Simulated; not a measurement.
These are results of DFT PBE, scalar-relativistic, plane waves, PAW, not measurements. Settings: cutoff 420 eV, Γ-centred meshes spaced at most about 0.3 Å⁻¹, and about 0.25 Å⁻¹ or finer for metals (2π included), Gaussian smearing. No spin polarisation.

Each guess is relaxed in cell and atoms at zero pressure, on a coarse mesh first where it starts far from rest and then on a converged one. The steps can't lower the symmetry of the start, but it can rise. Energies are static (0 K, no zero-point motion).

Two unrelaxed guesses for Sb3Se:

A.

Space group Cmmm (No. 65). a = 4.172 Å, b = 5.293 Å, c = 11.219 Å, α = 90.00°, β = 90.00°, γ = 90.00°
| atom | site | symmetry | x | y | z |
| --- | --- | --- | --- | --- | --- |
| Sb | 4l | mm2 | 0.5000 | 0.0000 | 0.7519 |
| Sb | 2d | mmm | 0.0000 | 0.0000 | 0.5000 |
| Se | 2a | mmm | 0.0000 | 0.0000 | 0.0000 |

B.

Space group P6_3/mmc (No. 194). a = 7.685 Å, b = 7.685 Å, c = 6.180 Å, α = 90.00°, β = 90.00°, γ = 120.00°
```tsv
atom	site	symmetry	x	y	z
Sb	6h	mm2	0.3343	0.1672	0.7500
Se	2d	-6m2	0.6667	0.3333	0.2500
```

Question: Where do they end, and which end is lower?

Answer: A ends lower, by 31 meV/atom. A: Cmmm at 31.0 Å³/atom → Cmmm at 26.1 Å³/atom; B: P6_3/mmc at 39.5 Å³/atom → P6_3/mmc at 26.7 Å³/atom. Counting Sb atoms around Se (those within 1.25 times the shortest such distance or 1.15 times the sum of covalent radii; a plus sign parts nearer from farther groups; the shortest distance is added where it is long for a bond), the end of A has Se 4+4 and the end of B has Se 12 from 3.4 Å. End of A. Conventional cell: a = 3.754 Å, b = 5.742 Å, c = 9.688 Å. Sb on a site of symmetry mm2 is surrounded by 2 Se at 2.91 Å, 2 Sb at 3.23 Å, 4 Sb at 3.43 Å, 2 Se at 3.63 Å and 4 Sb at 3.75–3.89 Å; Sb on a site of symmetry mmm has 4 Sb at 3.23 Å, 4 Sb at 3.43 Å and 6 Sb at 3.75–3.89 Å; Se is surrounded by 4 Sb at 2.91 Å, 4 Se at 3.43 Å, 4 Sb at 3.63 Å and 2 Se at 3.75 Å. End of B. Conventional cell: a = 6.743 Å, c = 5.431 Å. Around Sb lie 6 Sb at 3.11–3.26 Å, 4 Se at 3.37–3.43 Å and 2 Sb at 3.63 Å; around Se lie 12 Sb at 3.37–3.43 Å.

Ends held by symmetry can be saddle points. Neither end is the lowest form computed: that has space group Im-3m (No. 229) and lies 221 meV/atom below the better end. Even the lowest of the cells shown lies +0.23 eV/atom against the elements. These runs have no spin–orbit coupling, which can matter for Sb. In Cmmm an odd number of electrons in the primitive cell allows no gap without spin; a larger cell or a magnetic state could open one. Some types were kept out of the candidates beforehand, so the set may lack a known form.
